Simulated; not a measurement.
**A trial form of GaPtC₆N₆**

Computed with DFT PBE, scalar-relativistic, plane waves, PAW. Cutoff 420 eV, Gaussian smearing, Γ-centred meshes. Cell and atoms relax first on a coarse mesh and then on a finer one. In between, the cell is made exact in the group found at 0.06 Å. In metals the finer mesh still leaves noise of several meV/atom or more. The steps can't lower the symmetry of their start. Collinear spin is switched on along the way, since trial moments persisted in a coarse test.

Recipe of this trial structure of GaPtC₆N₆: cyanide-bridged rock-salt net of two metals, 0 guest cations a cell (Fm-3m, No. 225). Its size is a rough estimate.

```yaml
crystal:
  lattice:
    - [0.00000, 5.07200, 5.07200]
    - [5.07200, 0.00000, 5.07200]
    - [5.07200, 5.07200, 0.00000]
  atoms:
    - { symbol: Ga, position: [0.50000, 0.50000, 0.50000] }
    - { symbol: Pt, position: [0.00000, 0.00000, 0.00000] }
    - { symbol: C, position: [0.81102, 0.18898, 0.18898] }
    - { symbol: C, position: [0.18898, 0.81102, 0.18898] }
    - { symbol: C, position: [0.18898, 0.18898, 0.81102] }
    - { symbol: C, position: [0.18898, 0.81102, 0.81102] }
    - { symbol: C, position: [0.81102, 0.18898, 0.81102] }
    - { symbol: C, position: [0.81102, 0.81102, 0.18898] }
    - { symbol: N, position: [0.69568, 0.30432, 0.30432] }
    - { symbol: N, position: [0.30432, 0.69568, 0.30432] }
    - { symbol: N, position: [0.30432, 0.30432, 0.69568] }
    - { symbol: N, position: [0.30432, 0.69568, 0.69568] }
    - { symbol: N, position: [0.69568, 0.30432, 0.69568] }
    - { symbol: N, position: [0.69568, 0.69568, 0.30432] }
```

Energies over the elements count from the elements' standard structures at the same level (N₂ as a molecule), with no fitted energy shifts.

Task: Which structure results?

Result: The symmetry stays Fm-3m (No. 225). The volume per atom grows by 14.8 %, from 18.6 to 21.4 Å³. The shortest distance goes from 1.17 Å (C–N) to 1.16 Å (C–N). The energy falls by about 0.13 eV/atom (the start's value is from the coarse mesh). Conventional cell: a = 10.622 Å. Around Ga lie 6 N at 2.04 Å; around Pt lie 6 C at 2.10 Å; C has 1 N at 1.16 Å and 1 Pt at 2.10 Å; N has 1 C at 1.16 Å and 1 Ga at 2.04 Å.

```cif
data_structure
_symmetry_space_group_name_H-M 'P 1'
_symmetry_Int_Tables_number 1
_cell_length_a 7.5111
_cell_length_b 7.5111
_cell_length_c 7.5111
_cell_angle_alpha 60.000
_cell_angle_beta 60.000
_cell_angle_gamma 60.000
_cell_volume 299.64
loop_
_atom_site_label
_atom_site_type_symbol
_atom_site_fract_x
_atom_site_fract_y
_atom_site_fract_z
_atom_site_occupancy
Ga1 Ga 0.50000 0.50000 0.50000 1
Pt1 Pt 0.00000 0.00000 0.00000 1
C1 C 0.80193 0.19807 0.19807 1
C2 C 0.19807 0.80193 0.19807 1
C3 C 0.19807 0.19807 0.80193 1
C4 C 0.19807 0.80193 0.80193 1
C5 C 0.80193 0.19807 0.80193 1
C6 C 0.80193 0.80193 0.19807 1
N1 N 0.69240 0.30760 0.30760 1
N2 N 0.30760 0.69240 0.30760 1
N3 N 0.30760 0.30760 0.69240 1
N4 N 0.30760 0.69240 0.69240 1
N5 N 0.69240 0.30760 0.69240 1
N6 N 0.69240 0.69240 0.30760 1
```

Task: How does it come out in energy, and is it a metal?

Result:

- Energy over the elements: +0.43 eV/atom
- Gap on the 6×6×6 mesh of the 14-atom cell: 0 eV (a metal)
- Net moment per atom: 0.07 μB
- Moment by site: Pt 0.4 μB

The separate elements lie lower, so it is unstable against them.

The last run used collinear spin and Gaussian smearing of 0.10 eV. These runs have no spin–orbit coupling, which can matter for Pt. The reference form of C is held partly by dispersion forces, which this level lacks. The magnetic state reached may not be the lowest. A structure relaxed within its symmetry needn't be a true minimum. In all, the 4 runs took 2.4 min on 1 thread of Intel(R) Xeon(R) 6975P-C (Granite Rapids), on a shared host. Site moments count only spheres around the atoms; the net moment includes the space between them.
